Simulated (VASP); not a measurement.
# GaAs: band gap with a hybrid functional, by functional

GaAs, F-43m (no. 216), 2 atoms in the cell.

| Functional | Gap, path and mesh (eV) | Direct gap, path and mesh (eV) | Gap on the mesh (eV) | Direct gap at Γ (eV) | Time (s) |
|---|---|---|---|---|---|
| PBE0-1/3 | 2.57 | 2.57 | 2.57 | 2.57 | 380 |
| RSHXLDA | 5.48 | 5.48 | 5.48 | 5.48 | 379 |

## Input of the first row

INCAR.step1:
```
  PREC = Accurate
  ENCUT = 450
  EDIFF = 1E-5
  ISMEAR = 0
  SIGMA = 0.02
  LREAL = F
  LASPH = T
  GGA_COMPAT = F
  ALGO = Normal
  NELM = 150
  ISIF = 2
  LWAVE = T
  LCHARG = F
  GGA = PE
  NBANDS = 16
  KPAR = 4
```

INCAR.step2, as INCAR.step1 but for:
```
- EDIFF = 1E-5
- LWAVE = T
+ EDIFF = 1E-6
+ LWAVE = F
+ ISTART = 1
+ LHFCALC = T
+ AEXX = 0.3333
+ PRECFOCK = Fast
+ HFRCUT = -1
```

KPOINTS:
```
k-points
0
Gamma
  6 6 6
```

KPOINTS_OPT:
```
path GXWKGLUWLK,UX
6
line-mode
reciprocal
 0.0000000000  0.0000000000  0.0000000000  G
 0.5000000000  0.0000000000  0.5000000000  X

 0.5000000000  0.0000000000  0.5000000000  X
 0.5000000000  0.2500000000  0.7500000000  W

 0.5000000000  0.2500000000  0.7500000000  W
 0.3750000000  0.3750000000  0.7500000000  K

 0.3750000000  0.3750000000  0.7500000000  K
 0.0000000000  0.0000000000  0.0000000000  G

 0.0000000000  0.0000000000  0.0000000000  G
 0.5000000000  0.5000000000  0.5000000000  L

 0.5000000000  0.5000000000  0.5000000000  L
 0.6250000000  0.2500000000  0.6250000000  U

 0.6250000000  0.2500000000  0.6250000000  U
 0.5000000000  0.2500000000  0.7500000000  W

 0.5000000000  0.2500000000  0.7500000000  W
 0.5000000000  0.5000000000  0.5000000000  L

 0.5000000000  0.5000000000  0.5000000000  L
 0.3750000000  0.3750000000  0.7500000000  K

 0.6250000000  0.2500000000  0.6250000000  U
 0.5000000000  0.0000000000  0.5000000000  X
```

POSCAR:
```
GaAs
1.0
    0.0000000000      2.8268500000      2.8268500000
    2.8268500000      0.0000000000      2.8268500000
    2.8268500000      2.8268500000      0.0000000000
As Ga
1 1
Direct
    0.7500000000      0.7500000000      0.7500000000
    0.0000000000      0.0000000000      0.0000000000
```

Commands (each step's output is kept before the next begins):
```
cat potpaw_PBE.64/As/POTCAR potpaw_PBE.64/Ga_d/POTCAR > POTCAR
cp INCAR.step1 INCAR
mpirun -np 4 vasp_std > vasp.out
cp INCAR.step2 INCAR
mpirun -np 4 vasp_std > vasp.out
```

Changes of the last row against the first:
```
(step 2)
- GGA = PE
- AEXX = 0.3333
+ GGA = CA
+ LRHFCALC = True
+ HFSCREEN = 0.75
+ ALDAC = 1.0
```

VASP 6.6.1 took 380 s on 4 cores (Intel Xeon 6975P-C (Granite Rapids)), a shared host.
